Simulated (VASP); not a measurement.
# BeS: G0W0 levels extrapolated to a complete basis

BeS, F-43m (no. 216), 2 atoms in the cell. PBE, G0W0 extrapolated in the basis; PAW potentials S_GW, Be_GW (PBE set).

GW scheme: G0W0; Iterations: 1; Response cutoff over orbital cutoff: 0.667; Orbital cutoffs (eV): (300 380 480); Frequency points: 96.

## Input

INCAR.step1:
```
ALGO = Normal
EDIFF = 1E-8
ENCUT = 300
GGA = PE
ISMEAR = 0
LASPH = T
LCHARG = F
LREAL = F
LWAVE = T
NELM = 150
PREC = Accurate
SIGMA = 0.05
```

INCAR.step2, as INCAR.step1 but for:
```
- ALGO = Normal
- NELM = 150
+ ALGO = Exact
+ ISTART = 1
+ LOPTICS = T
+ NBANDS = 344
+ NELM = 1
```

INCAR.step3:
```
ALGO = EVGW0
ENCUT = 300
ENCUTGW = 200
GGA = PE
ISMEAR = 0
ISTART = 1
LASPH = T
LCHARG = F
LREAL = F
LWAVE = F
NBANDS = 344
NBANDSGW = 8
NELMGW = 1
NOMEGA = 96
OMEGAMAX = 30
PREC = Accurate
PRECFOCK = Fast
SIGMA = 0.05
```

INCAR.step4:
```
ALGO = Normal
EDIFF = 1E-8
ENCUT = 380
GGA = PE
ISMEAR = 0
LASPH = T
LCHARG = F
LREAL = F
LWAVE = T
NELM = 150
PREC = Accurate
SIGMA = 0.05
```

INCAR.step5, as INCAR.step4 but for:
```
- ALGO = Normal
- NELM = 150
+ ALGO = Exact
+ ISTART = 1
+ LOPTICS = T
+ NBANDS = 531
+ NELM = 1
```

INCAR.step6:
```
ALGO = EVGW0
ENCUT = 380
ENCUTGW = 253
GGA = PE
ISMEAR = 0
ISTART = 1
LASPH = T
LCHARG = F
LREAL = F
LWAVE = F
NBANDS = 532
NBANDSGW = 8
NELMGW = 1
NOMEGA = 96
OMEGAMAX = 30
PREC = Accurate
PRECFOCK = Fast
SIGMA = 0.05
```

INCAR.step7:
```
ALGO = Normal
EDIFF = 1E-8
ENCUT = 480
GGA = PE
ISMEAR = 0
LASPH = T
LCHARG = F
LREAL = F
LWAVE = T
NELM = 150
PREC = Accurate
SIGMA = 0.05
```

INCAR.step8, as INCAR.step7 but for:
```
- ALGO = Normal
- NELM = 150
+ ALGO = Exact
+ ISTART = 1
+ LOPTICS = T
+ NBANDS = 701
+ NELM = 1
```

INCAR.step9:
```
ALGO = EVGW0
ENCUT = 480
ENCUTGW = 320
GGA = PE
ISMEAR = 0
ISTART = 1
LASPH = T
LCHARG = F
LREAL = F
LWAVE = F
NBANDS = 704
NBANDSGW = 8
NELMGW = 1
NOMEGA = 96
OMEGAMAX = 30
PREC = Accurate
PRECFOCK = Fast
SIGMA = 0.05
```

KPOINTS:
```
k-points
0
Gamma
  2 2 2
```

POSCAR:
```
BeS
1.0
    0.0000000000      2.4250000000      2.4250000000
    2.4250000000      0.0000000000      2.4250000000
    2.4250000000      2.4250000000      0.0000000000
S Be
1 1
Direct
    0.7500000000      0.7500000000      0.7500000000
    0.0000000000      0.0000000000      0.0000000000
```

Commands (each step's output is kept before the next begins):
```
cat potpaw_PBE.64/S_GW/POTCAR potpaw_PBE.64/Be_GW/POTCAR > POTCAR
cp INCAR.step1 INCAR
mpirun -np 4 vasp_std > vasp.out
cp INCAR.step2 INCAR
mpirun -np 4 vasp_std > vasp.out
cp INCAR.step3 INCAR
mpirun -np 4 vasp_std > vasp.out
rm WAVECAR CHG WAVEDER
cp INCAR.step4 INCAR
mpirun -np 4 vasp_std > vasp.out
cp INCAR.step5 INCAR
mpirun -np 4 vasp_std > vasp.out
cp INCAR.step6 INCAR
mpirun -np 4 vasp_std > vasp.out
rm WAVECAR CHG WAVEDER
cp INCAR.step7 INCAR
mpirun -np 4 vasp_std > vasp.out
cp INCAR.step8 INCAR
mpirun -np 4 vasp_std > vasp.out
cp INCAR.step9 INCAR
mpirun -np 4 vasp_std > vasp.out
```

## Result

- Gap on the mesh, extrapolated (eV): 4.22
- Gap at the zone centre, extrapolated (eV): 7.18
- Shift of the valence top, extrapolated (eV): -1.33
- Shift of the conduction bottom, extrapolated (eV): -0.04
- Largest miss of the line in the mesh gap (eV): 0.019

Levels against the basis:

| orbital cutoff (eV) | plane waves | bands | gap (eV) | gap at the zone centre (eV) | shift of the valence top (eV) | shift of the conduction bottom (eV) |
|---|---|---|---|---|---|---|
| 300 | 344 | 344 | 4.104 | 7.071 | -1.155 | 0.011 |
| 380 | 531 | 532 | 4.122 | 7.087 | -1.198 | -0.009 |
| 480 | 701 | 704 | 4.173 | 7.136 | -1.256 | -0.016 |

Limits: only the basis is extrapolated; the 2 × 2 × 2 mesh is far from converged.

VASP 6.6.1 took 72 s on 4 cores (AMD EPYC 7R43 (Zen 3)), a shared host.
